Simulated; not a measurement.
The elements of this relaxed trial crystal are hidden behind letters.

```
lattice vectors (Å)
   3.1402    0.0000    0.0000
   0.0000    4.5127    0.0000
   0.0000    0.0000    6.4333
fractional positions
X 0.5000 0.5000 0.2513
X 0.0000 0.0000 0.5000
X 0.5000 0.5000 0.7487
Z 0.0000 0.0000 0.0000
Q 0.0000 0.5000 0.5000
Q 0.5000 0.0000 0.7828
Q 0.0000 0.5000 0.0000
Q 0.5000 0.0000 0.2172
```

Level of theory: DFT PBE, scalar-relativistic, plane waves, PAW. Plane waves to 420 eV, a 10×8×6 mesh through Γ for the 8-atom cell and 0.10 eV Gaussian smearing; no spin polarisation.

| Item | Value |
| --- | --- |
| Space group | Pmmm (No. 47) |
| Conventional cell | a = 3.140 Å, b = 4.513 Å, c = 6.433 Å |
| Volume per atom | 11.40 Å³ |
| Density | 6.50 g/cm³ |
| Energy over the elements | −1.45 eV/atom |
| Gap on the 10×8×6 mesh of the 8-atom cell | 0 eV (a metal) |

Energies are uncorrected and count from the elements' standard states at the same level.

Question: X is a d-block element of period 5, Z is a p-block element of period 3 and Q is a p-block element of period 2. Which elements are they?

Answer: X = Zr, Z = Al, Q = N, so the formula is Zr3AlN4. Density times volume gives a mean mass of 6.50 × 11.40/1.6605 = 44.6 u per atom, and this set has 44.6 u. Zr on a site of symmetry mm2 is surrounded by 6 N at 2.24–2.27 Å, 8 Zr at 3.14–3.23 Å and 4 Al at 3.19 Å; Al is surrounded by 4 N at 2.10 Å, 2 N at 2.26 Å, 2 Al at 3.14 Å and 10 Zr at 3.19–3.22 Å; N on a site of symmetry mmm has 6 Zr at 2.24–2.26 Å; 3 more sites not described. Other sets within the hints have nearly the same mass, so mass alone doesn't settle it; this one was computed.

A later test with randomly moved atoms came back to the same energy, though modes that don't fit the test's cell weren't probed. Another cell of the same search, in R-3m, lies 18 meV/atom lower, so this cell isn't the stable form at this level.

Wall times with 8 atoms in the input, where recorded: PBE single point, 14 s; PBE cell relaxation (3 runs), 12 to 70 s each. They ran on one thread of Intel Xeon 6975P-C (Granite Rapids). Launch command: `dft run input.yaml --threads 1 --pin off --max-ram 2560MiB --backend cpu --events-out ev --progress --plain --runs-dir out`. Each time covers all that its run computed. The hosts were shared with other jobs. The program was a development build.
